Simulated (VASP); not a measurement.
Write the native input for VASP 6.6.1 that does the following.

| Quantity | Value |
| --- | --- |
| Task | single point |
| Functional | PBEsol |
| Dispersion | D3(BJ) |
| Potentials or basis | VASP PAW PBE potentials, release 64 (S, W_sv) |
| Cutoff | 520 eV |
| k mesh | 12 × 12 × 1 |
| Occupations | gaussian, width 0.03 eV |
| Spin | no spin polarisation |
| Dipole correction | yes |
| Further INCAR settings | ALGO = Normal; EDIFF = 1e-06; NBANDS = 20 |

The structure of WS2 lies in POSCAR:

```
WS2
1.0
    3.1236330440      0.0000000000      0.0000000000
   -1.5618165220      2.7051455682      0.0000000000
    0.0000000000      0.0000000000     30.0800000023
S W
2 1
Direct
    0.6666666667      0.3333333333      0.2326294503
    0.6666666667      0.3333333333      0.3371843795
    0.3333333333      0.6666666667      0.2849069149
```

The cell was built by a generator and needn't be a form met in nature.

One way to write it, as run:

INCAR

```
  PREC = Accurate
  ENCUT = 520
  EDIFF = 1E-6
  ISMEAR = 0
  SIGMA = 0.03
  LREAL = False
  LASPH = True
  NELM = 100
  ALGO = Normal
  ISIF = 2
  LWAVE = False
  LCHARG = True
  LDIPOL = True
  IDIPOL = 3
  DIPOL = 0.5 0.5 0.285
  GGA = PS
  IVDW = 12
  LELF = True
  LVHAR = True
  LVACPOTAV = True
  NBANDS = 20
```

KPOINTS

```
Automatic mesh
0
Gamma
  12 12 1
```

Potentials or basis: VASP PAW PBE potentials, release 64 (S, W_sv).

Launch:

```console
$ cat potpaw_PBE.64/S/POTCAR potpaw_PBE.64/W_sv/POTCAR > POTCAR
$ mpirun -np 1 vasp_std > vasp.out
```

Results of the run:

```yaml
Largest_force: 0.022 eV/Å
Band_gap_on_the_k_mesh: 1.99 eV, indirect (least direct gap 2.04 eV)
Dispersion_energy_per_atom: -0.252 eV
Ionisation_potential_of_the_upper_face: 5.68 eV
```

Caveat: the PAW data sets were made with another functional, which shifts forces and pressure a little; spin-orbit coupling is left out, which moves the levels of the heavy elements.

Run time: 100 s on 1 thread of AMD EPYC 9R45 (Zen 5), on a shared host, peak memory 0.35 GiB.
